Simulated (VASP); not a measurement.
SnGe in VASP 6.6.1, relaxation

INCAR

```
ENCUT = 600
LWAVE = .FALSE.
NELM = 120
SIGMA = 0.005
NSW = 40
PREC = Accurate
EDIFFG = -5E-3
EDIFF = 1E-7
ISMEAR = 2
GGA = CA
LCHARG = .FALSE.
LASPH = .TRUE.
ISIF = 3
IBRION = 2
NBANDS = 21
LREAL = .FALSE.
```

KPOINTS

```
KPOINTS created by Atomic Simulation Environment
0
Gamma
6 6 6
0 0 0
```

POSCAR

```
Sn Ge
 1.0000000000000000
     3.6161105556569626    0.0000000000000000   -0.0000000000000000
     0.0000000000000000    3.6161105556569626    0.0000000000000000
    -0.0000000000000000    0.0000000000000000    3.6161105556569626
 Sn  Ge
   1   1
Cartesian
 -0.0000000000000000 -0.0000000000000000  0.0000000000000000
  1.8080552778284813  1.8080552778284813  1.8080552778284813
```

The recommended LDA PAW datasets give the neutral cell 28 valence electrons.

Command

```
mpirun -np 1 vasp_std
```

Q: How does this run end, and what does it give?

A: It converged. Results: relaxed cell vector lengths 3.506, 3.506, 3.506 Å; relaxed cell volume 43.09 Å³.

OSZICAR

```
N       E                     dE             d eps       ncg     rms          rms(c)
DAV:   1     0.216956106510E+03    0.21696E+03   -0.15338E+04   932   0.318E+03
DAV:   2     0.224693033352E+02   -0.19449E+03   -0.18933E+03   855   0.625E+02
DAV:   3    -0.808864599025E+01   -0.30558E+02   -0.30250E+02   935   0.157E+02
DAV:   4    -0.926539286746E+01   -0.11767E+01   -0.11761E+01   988   0.335E+01
DAV:   5    -0.929913689929E+01   -0.33744E-01   -0.33733E-01  1095   0.583E+00    0.176E+00
DAV:   6    -0.927057304874E+01    0.28564E-01   -0.44174E-02  1041   0.243E+00    0.955E-01
DAV:   7    -0.926175771267E+01    0.88153E-02   -0.16287E-02  1126   0.141E+00    0.173E-01
DAV:   8    -0.926110672426E+01    0.65099E-03   -0.88018E-04   945   0.359E-01    0.324E-02
DAV:   9    -0.926105977936E+01    0.46945E-04   -0.97075E-05  1156   0.132E-01    0.212E-02
DAV:  10    -0.926105886997E+01    0.90940E-06   -0.47154E-06  1071   0.264E-02    0.183E-03
...
DAV:   6    -0.933042699464E+01    0.37891E-07   -0.98994E-08   597   0.429E-03
   5 F= -.93304270E+01 E0= -.93304246E+01  d E =0.329779E-06
       N       E                     dE             d eps       ncg     rms          rms(c)
DAV:   1    -0.933093887652E+01   -0.51184E-03   -0.80938E-03   970   0.155E+00    0.125E-01
DAV:   2    -0.933055352385E+01    0.38535E-03   -0.53121E-04  1012   0.412E-01    0.594E-02
DAV:   3    -0.933045067697E+01    0.10285E-03   -0.21466E-04  1103   0.234E-01    0.115E-02
DAV:   4    -0.933044403469E+01    0.66423E-05   -0.12736E-05  1066   0.555E-02    0.355E-03
DAV:   5    -0.933044385564E+01    0.17905E-06   -0.41813E-07   995   0.801E-03    0.162E-03
DAV:   6    -0.933044384830E+01    0.73396E-08   -0.21812E-08   495   0.202E-03
   6 F= -.93304438E+01 E0= -.93304414E+01  d E =-.165239E-04
```

Standard output (part)

```
POSCAR found type information on POSCAR SnGe
 POSCAR found :  2 types and       2 ions
 LDA part: xc-table for (Slater(with rela. corr.)+CA(PZ))
 , standard interpolation
 POSCAR, INCAR and KPOINTS ok, starting setup
 WAVECAR not read
 entering main loop
 curvature:   0.00 expect dE= 0.000E+00 dE for cont linesearch  0.000E+00
 search vector abs. value=  0.146E+00
 bond charge predicted
 trial-energy change:   -0.068033  1 .order   -0.061296   -0.146319    0.023727
 bond charge predicted
 curvature:  -0.42 expect dE=-0.797E-05 dE for cont linesearch -0.797E-05
 ZBRENT: interpolating
 opt :   0.9024  next Energy=    -9.330447 (dE=-0.694E-01)
 bond charge predicted
 curvature:  -0.33 expect dE=-0.323E-04 dE for cont linesearch -0.323E-04
 ZBRENT: accuracy reached
 search vector abs. value=  0.974E-04
 bond charge predicted
 bond charge predicted
 curvature:  -0.23 expect dE=-0.736E-06 dE for cont linesearch -0.736E-06
 trial: gam=-0.14832 g(F)=  0.142E-62 g(S)=  0.319E-05 ort = 0.176E-04 (trialstep = 0.885E+00)
 search vector abs. value=  0.105E-06
 reached required accuracy - stopping structural energy minimisation
```

```
ionic step  ΔE (meV/atom)  volume (Å³)  largest force (eV/Å)  pressure (GPa)  electronic steps
         1            0.0        47.29                 0.000           -4.82                11
         2          -34.0        42.58                 0.000            0.87                 9
         3          -34.7        43.11                 0.000           -0.06                 8
         4          -34.7        43.03                 0.000            0.14                 6
         5          -34.7        43.14                 0.000           -0.15                 6
         6          -34.7        43.09                 0.000            0.02                 6
```

On sound settings the LDA relaxation ends at 43.10 Å³.

Timing: the VASP run behind this (2 atoms in its input) took 31 s of wall time on one MPI rank of Intel Xeon 6975P-C. The host was shared with other jobs.
